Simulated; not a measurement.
All numbers below come from DFT PBE, scalar-relativistic, plane waves, PAW, and for the lanthanide a 4f-in-core norm-conserving potential. Settings: cutoff 770 eV, Γ-centred meshes spaced at most about 0.3 Å⁻¹, and about 0.25 Å⁻¹ or finer for metals (2π included), Gaussian smearing. No spin polarisation.

All energies are static (0 K, no zero-point motion).

**Question.** Order these relaxed structures of ErTl2Cl2 by energy, lowest first, with the energy over the lowest of them.
A.

```xyz
5
Lattice="3.2974 0.0000 0.0000 0.0000 3.2974 0.0000 0.0000 0.0000 15.4160" Properties=species:S:1:pos:R:3 pbc="T T T"
Er    1.6487    1.6487    7.7080
Tl    0.0000    0.0000    1.6396
Tl    0.0000    0.0000   13.7764
Cl    0.0000    0.0000    9.2846
Cl    0.0000    0.0000    6.1314
```

B.

```xyz
5
Lattice="3.5626 0.0000 0.0000 1.7745 3.0953 0.0000 0.2700 0.4155 13.9493" Properties=species:S:1:pos:R:3 pbc="T T T"
Er    5.5739    3.4743   13.9469
Tl    3.7399    2.3228    8.4163
Tl    1.9667    1.2974    5.5407
Cl    3.5224    2.0236    1.7219
Cl    2.0182    1.4141   12.2221
```

C.

```xyz
5
Lattice="5.1336 0.0000 0.0000 0.0000 5.1336 0.0000 0.0000 0.0000 6.5328" Properties=species:S:1:pos:R:3 pbc="T T T"
Er    2.5668    2.5668    0.0000
Tl    0.0000    0.0000    3.2664
Tl    2.5668    2.5668    3.2664
Cl    2.5668    0.0000    0.0000
Cl    0.0000    2.5668    0.0000
```

**Answer.** B (0 meV/atom), A (51 meV/atom), C (102 meV/atom). Forms: B P1; A P4/mmm; C P4/mmm. Counting Cl atoms around Er and Tl (those within 1.25 times the shortest such distance or 1.15 times the sum of covalent radii, 1.27 where that leaves under three; a plus sign parts nearer from farther groups; the shortest distance is added where it exceeds 1.18 times the sum of covalent radii; a slash parts the counts of unlike sites): B has Er 6, Tl 3 from 4.2 Å/3 from 4.3 Å; A has Er 8, Tl 1+4 from 4.5 Å; C has Er 4, Tl 8 from 4.2 Å. Origin: A and C, invented; B, invented, then shaken at random and relaxed again.

Weakly bound directions are ill-defined at this level, which has no dispersion term (P1, P4/mmm at 33.5 Å³/atom), and this can change margins and order among such cells. These runs have no spin–orbit coupling, which can matter for Tl. In P1, P4/mmm at 33.5 Å³/atom, P4/mmm at 34.4 Å³/atom an odd number of valence electrons (the lanthanide is held trivalent, its 4f shell in the core) allows no gap without spin; another valence of the lanthanide, a larger cell or a magnetic state could open one. Cells relaxed within their symmetry can be saddle points. Some structure types and database cells were kept out of the candidates from the start, so a known form may be missing.

The lanthanide is trivalent by construction, without f bands, f moments or other valences.
